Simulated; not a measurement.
# WO3 at a changed volume — electrostatic potentials at the O nuclei

Cell: a Materials Project structure (computed, not necessarily an observed phase), relaxed with PBE at fixed cell and then changed (volume scaled by 0.98).

Space group P4/ncc:1 (No. 130); a = 5.2014, c = 7.8461 Å.

```
site  Wyckoff  site symmetry       x       y       z
   W       4c            4..  0.0000  0.5000  0.2161
  O5       8f            ..2  0.2982  0.2982  0.7500
 O13       4c            4..  0.0000  0.5000  0.9938
```

One atom of each set is listed.

Level of theory: DFT, PBE, plane waves and PAW, scalar-relativistic, 420 eV cutoff, Γ-centred 4×4×3 k-points, Fermi–Dirac smearing 0.02 eV.

The potential at a nucleus is that of all electrons and the other nuclei. A higher potential binds the core electrons more strongly, so differences between sites of one element are the initial-state part of core-level shifts.

Q: Rank the O sites by the potential at the nucleus, lowest first, and give each against the lowest.
A. O13: 2 W at 1.74–2.18 Å, angle 180°
B. O5: 2 W at 1.89 Å, angle 158°

A: B (0.00 V), A (0.23 V).

At this changed cell the PBE pressure is 8 GPa. The atoms aren't relaxed in the changed cell (largest force 0.5 eV/Å).

Run time: the run behind this (16 atoms in its input) took 32 s on one thread of Arm Neoverse N1. The command was `dft run input.yaml --threads 1 --pin off --max-ram 3072MiB --backend cpu --events-out ev --progress --plain --runs-dir out`. The host was shared, and the program was a development build.
